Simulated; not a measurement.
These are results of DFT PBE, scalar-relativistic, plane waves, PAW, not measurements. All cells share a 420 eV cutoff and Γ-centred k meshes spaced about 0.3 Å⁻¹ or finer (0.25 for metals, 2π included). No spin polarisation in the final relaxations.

These are static total energies at zero pressure. All come from trial cells, and lower structures may exist.

Question: These unrelaxed guesses for Cd4Te3O are each relaxed within their symmetry. Order them by the energy at which they end, lowest first.
A.

```cif
data_structure
_symmetry_space_group_name_H-M 'I-42m'
_symmetry_Int_Tables_number 121
_cell_length_a 5.9500
_cell_length_b 5.9500
_cell_length_c 11.9000
_cell_angle_alpha 90.000
_cell_angle_beta 90.000
_cell_angle_gamma 90.000
_cell_volume 421.29
loop_
_atom_site_label
_atom_site_type_symbol
_atom_site_symmetry_multiplicity
_atom_site_Wyckoff_symbol
_atom_site_fract_x
_atom_site_fract_y
_atom_site_fract_z
_atom_site_occupancy
Cd1 Cd 8 i 0.71500 0.71500 0.39200 1
Te1 Te 4 d 0.50000 0.00000 0.25000 1
Te2 Te 2 b 0.50000 0.50000 0.00000 1
O1 O 2 a 0.00000 0.00000 0.00000 1
```

B.

```cif
data_structure
_symmetry_space_group_name_H-M 'Pmm2'
_symmetry_Int_Tables_number 25
_cell_length_a 4.5594
_cell_length_b 9.1856
_cell_length_c 6.3927
_cell_angle_alpha 90.000
_cell_angle_beta 90.000
_cell_angle_gamma 90.000
_cell_volume 267.73
loop_
_atom_site_label
_atom_site_type_symbol
_atom_site_symmetry_multiplicity
_atom_site_Wyckoff_symbol
_atom_site_fract_x
_atom_site_fract_y
_atom_site_fract_z
_atom_site_occupancy
Cd1 Cd 2 g 0.00000 0.27420 0.98146 1
Cd2 Cd 1 c 0.50000 0.00000 0.49163 1
Cd3 Cd 1 d 0.50000 0.50000 0.54006 1
Te1 Te 2 h 0.50000 0.26155 0.25040 1
Te2 Te 1 a 0.00000 0.00000 0.75735 1
O1 O 1 b 0.00000 0.50000 0.74725 1
```

C.

```cif
data_structure
_symmetry_space_group_name_H-M 'P-4m2'
_symmetry_Int_Tables_number 115
_cell_length_a 4.2000
_cell_length_b 4.2000
_cell_length_c 11.8000
_cell_angle_alpha 90.000
_cell_angle_beta 90.000
_cell_angle_gamma 90.000
_cell_volume 208.15
loop_
_atom_site_label
_atom_site_type_symbol
_atom_site_symmetry_multiplicity
_atom_site_Wyckoff_symbol
_atom_site_fract_x
_atom_site_fract_y
_atom_site_fract_z
_atom_site_occupancy
Cd1 Cd 2 g 0.00000 0.50000 0.09500 1
Cd2 Cd 2 g 0.00000 0.50000 0.62500 1
Te1 Te 1 d 0.00000 0.00000 0.50000 1
Te2 Te 2 f 0.50000 0.50000 0.25000 1
O1 O 1 a 0.00000 0.00000 0.00000 1
```

Answer: A (ends in I-42m, 0 meV/atom), B (ends in Pmm2, 29 meV/atom), C (ends in P-4m2, 39 meV/atom).

These runs have no spin–orbit coupling, which can matter for Te. With atoms moved at random, I-42m came back. Without a clear test, and held by symmetry: Pmm2 and P-4m2.

Some candidate types were left out of the draw beforehand, so a known form may be missing.

Timing: 6 of the runs behind this (PBE cell relaxation; inputs of 8 atoms) took 42 s to 14 min of wall time each (median 3.4 min), on one thread of Intel Xeon at 2.5 GHz (Skylake/Cascade Lake). Launch command: `dft run input.yaml --threads 1 --pin off --max-ram 2560MiB --backend cpu --events-out ev --progress --plain --runs-dir out`. The hosts were shared, and the program was a development build.
